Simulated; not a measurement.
**GeCl2: one candidate of a structure search**

Aim: relax a trial structure of GeCl2 and see where it ends, then test the end with a random kick.

Computed with an electronic-structure code (DFT PBE+D3(BJ), scalar-relativistic, plane waves, PAW, unless a step's input says otherwise).

## Step 1: Starting point

Symmetry: P-1, No. 2, triclinic system. The conventional cell has a = 4.335 Å, b = 6.135 Å, c = 6.638 Å, α = 78.87°, β = 78.04°, γ = 69.80°. Ge (site symmetry 1) is surrounded by 3 Cl at 2.33 to 2.54 Å. Around Cl (site symmetry 1) lie 1 Ge at 2.33 Å. Cl (site symmetry 1) is surrounded by 2 Ge at 2.45 to 2.54 Å.

Structure file:

```xyz
6
Lattice="4.3346 0.0000 0.0000 2.1189 5.7578 0.0000 1.3759 0.8597 6.4371" Properties=species:S:1:pos:R:3 pbc="T T T"
Ge    4.7903    3.1432    1.7142
Ge    3.0391    3.4743    4.7229
Cl    6.3294    4.8167    2.2459
Cl    5.8021    4.9834    5.8392
Cl    2.0273    1.6341    0.5979
Cl    1.5000    1.8008    4.1912
```

The start is the relaxed end of an invented cell (made as: close-packed anion layers stacked AB|C, with sites between them filled layer by layer (R-3m, No. 166)), taken up again for a closer look.

## Step 2: A first look at the guess

input.yaml reads:

```yaml
crystal:
  lattice:
    - [4.3345733, 0.0, 0.0]
    - [2.1189195, 5.757764, 0.0]
    - [1.3759081, 0.8597174, 6.4371089]
  atoms:
    - { symbol: Ge, position: [0.773183, 0.506145, 0.266303] }
    - { symbol: Ge, position: [0.226817, 0.493855, 0.733697] }
    - { symbol: Cl, position: [0.965979, 0.784458, 0.348906] }
    - { symbol: Cl, position: [0.693749, 0.730059, 0.907109] }
    - { symbol: Cl, position: [0.306251, 0.269941, 0.092891] }
    - { symbol: Cl, position: [0.034021, 0.215542, 0.651094] }
basis:
  ecutwfc: 420
kpoints:
  mp_grid: { grid: [4, 4, 4] }
hamiltonian:
  xc: pbe
  dispersion: d3bj
scf:
  occupations: { method: gaussian, width: 0.1 }
  lower_state_search: "off"
output:
  forces: true
  stress: true
  eigenvalues: true
```

Started as:

```sh
> dft run input.yaml --threads 4 --pin off --max-ram 8192MiB --backend cpu --events-out ev --progress --plain --runs-dir out
```

Further runs follow: relaxation on the finer mesh; reference for the kick test; random kick, then relaxation.

What does the calculation give? Wanted: conventional cell; volume; energy over the elements; gap on the mesh.

The runs gave:

```
                                                              quantity                                                                      value
                                symmetry at the end (tolerance 0.02 Å)                                                    space group P-1 (No. 2)
                                                     conventional cell  a = 4.335 Å, b = 6.135 Å, c = 6.638 Å, α = 78.87°, β = 78.04°, γ = 69.80°
                                                                volume                                                              26.78 Å³/atom
energy over the elements (uncorrected; H, N, O, F and Cl as molecules)                                                              -0.92 eV/atom
                                                       gap on the mesh                                                                    3.02 eV
```

What this shows: The space group P-1 (No. 2) is kept, at nearly the size of the first guess. A negative formation energy is needed for stability but isn't enough; other structures and compounds were not set against it here. The kicked cell came back to the same energy, so the end is stable against the distortions that fit this cell and this draw; modes that don't fit the cell aren't tested.

Wall time of the runs with 6 to 12 atoms in the input, where recorded: PBE+D3(BJ) single point (2 runs), 3 to 4.4 s each; PBE+D3(BJ) cell relaxation (2 runs), 10 to 40 s each. They ran on 4 threads of Arm Neoverse V1. This isn't a like-for-like benchmark. The hosts were shared, so the times are rough. The program was a development build.
